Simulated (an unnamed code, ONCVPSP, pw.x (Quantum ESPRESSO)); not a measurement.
## From atom to crystal: ONCV potential for Si (Z = 14)

- Element: silicon
- Generator: ONCVPSP 4.0.1.1 (patched build)
- Type: optimised norm-conserving Vanderbilt (ONCV)
- Functional: LDA (Perdew-Wang 92)
- Relativity: scalar-relativistic
- Frozen core: [Ne]
- Valence charge: 4
- Reference configuration: 3s1 3p3
- Partial waves: 3s: rc 1.48 bohr, ncon 4, nbas 9, qcut 3.7 1/bohr, 2 projectors, debl 2.8 Ha; 3p: rc 1.72 bohr, ncon 4, nbas 8, qcut 4.1 1/bohr, 2 projectors, debl 1.1 Ha; d scattering state at 0.07 Ha: rc 1.44 bohr, ncon 3, nbas 7, qcut 5.3 1/bohr, 2 projectors, debl 3.7 Ha
- Local potential: polynomial inside 1.02 bohr (lpopt 5, dvloc0 0 Ha)
- Core correction: none

Atomic tests: cutoffs needed: 8.0 Ha and 30 Ha (the cutoffs (Ha) at which the residual kinetic energy of the hardest occupied pseudo-wave falls to 1 and 0.1 mHa per electron) The cutoffs count occupied waves only; projector 2 of the s channel, the hardest unoccupied one, needs 95 Ha at the loose tolerance.; ghost test: no bound ghost flagged; GHOST(+) flagged for s at 103.8 eV; largest excitation error: +17 meV (all-electron minus pseudo) for 3s2 3p0, out of 4 test configurations.

Crystal test: diamond Si in pw.x 7.5, no spin, 9³ k-points, Fermi–Dirac smearing 0.01 Ry, cutoffs 70/280 Ry. The reference is all-electron LAPW (unnamed code) with the same functional, mesh and smearing; V0 and B0 come from Birch–Murnaghan fits to the pressures at five volumes. Errors are pseudo minus all-electron; Δ is the rms difference of the E(V) curves that follow from these fits, minima aligned, over ±6 % about the mean V0. Mesh and smearing are coarse, so the numbers serve the comparison and aren't converged zero-temperature values; the lattice is a test structure that the element need not adopt.

All-electron: a0 = 5.400 Å (V0 = 19.69 Å³/atom), B0 = 96.2 GPa.

Problem. How far does the potential miss the all-electron equation of state?

Solution. mean pressure error (GPa): -1.01; a0 (Å): 5.381; a0 error (%): -0.35; B0 error (%): -0.3; Δ (meV/atom): 4.4.

```json
{"V (Å³/atom)": "18.709", "P all-electron (GPa)": "5.46", "P pseudo (GPa)": "4.21"}
{"V (Å³/atom)": "19.202", "P all-electron (GPa)": "2.53", "P pseudo (GPa)": "1.42"}
{"V (Å³/atom)": "19.694", "P all-electron (GPa)": "-0.03", "P pseudo (GPa)": "-1.03"}
{"V (Å³/atom)": "20.186", "P all-electron (GPa)": "-2.29", "P pseudo (GPa)": "-3.18"}
{"V (Å³/atom)": "20.679", "P all-electron (GPa)": "-4.26", "P pseudo (GPa)": "-5.06"}
```

Problem. At the middle volume, how do free energy and pressure move when the wave cutoff is lowered (ecutrho kept at four times it)?

Solution.

```json
{"cutoff (Ry)": "32", "shift of F (meV/atom)": "+8.8", "shift of P (GPa)": "-0.19"}
{"cutoff (Ry)": "42", "shift of F (meV/atom)": "+4.1", "shift of P (GPa)": "+0.03"}
{"cutoff (Ry)": "56", "shift of F (meV/atom)": "+2.4", "shift of P (GPa)": "-0.05"}
```

The run at the middle volume (35 k-points, 7 iterations) took about 23 s on one core of a shared host (Neoverse-N1, 64 threads, 124 GiB, load 54).
